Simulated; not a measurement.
**Cell size: Sb started on a Ge site in diamond Ge, PBEsol**

Calculated with an electronic-structure code (density functional theory, PAW, plane waves); no spin–orbit coupling unless a column names it. The same defect in supercells of different size, relaxed with PBEsol. Formation energies against the elements, Fermi level at the valence top; assumed dielectric constant 16.0. The cell of about 128 atoms has the shape of the primitive cell, so its k point is another point of the crystal's zone.

| charge | atoms | k point | without corrections (eV) | monopole (eV) | alignment (eV) | corrected (eV) | moment (μB) | wall time, shared host (relaxation) |
| --- | --- | --- | --- | --- | --- | --- | --- | --- |
| +1 | 64 | (¼, ¼, ¼) | 0.42 | 0.11 | 0.04 | 0.57 | 0 (no spin) | 4.9 s on NVIDIA GB200 |
| +1 | 128 | (¼, ¼, ¼) | 0.46 | 0.09 | 0.04 | 0.59 | 0 (no spin) | 12 s on NVIDIA GB200 |

Q: How far do the cells differ, before and after the corrections?

A: q = +1: 0.04 eV before, 0.02 eV after.

The formation energy of positively charged Sb is nearly the same in both cells, and the corrections halve the spread from 0.04 to 0.02 eV. The uncorrected value rises with cell size, as expected when the spurious attraction between the periodic charges and their neutralising background weakens. Germanium's strong dielectric screening keeps this term small, and its decrease from 0.11 to 0.09 eV offsets part of the rise. Strain probably doesn't explain the remainder: a larger cell accommodates the oversized Sb atom more easily, which would lower the energy rather than raise it.

If Sb remains substitutional, the weak size dependence also fits simple bonding arguments. Having given up its fifth valence electron, Sb has the four needed for the tetrahedral bonds, with no carrier left in an extended donor orbital that the cell would confine. The agreement supports the size convergence of this charge state, but not the position of the donor level, which also requires the neutral state.
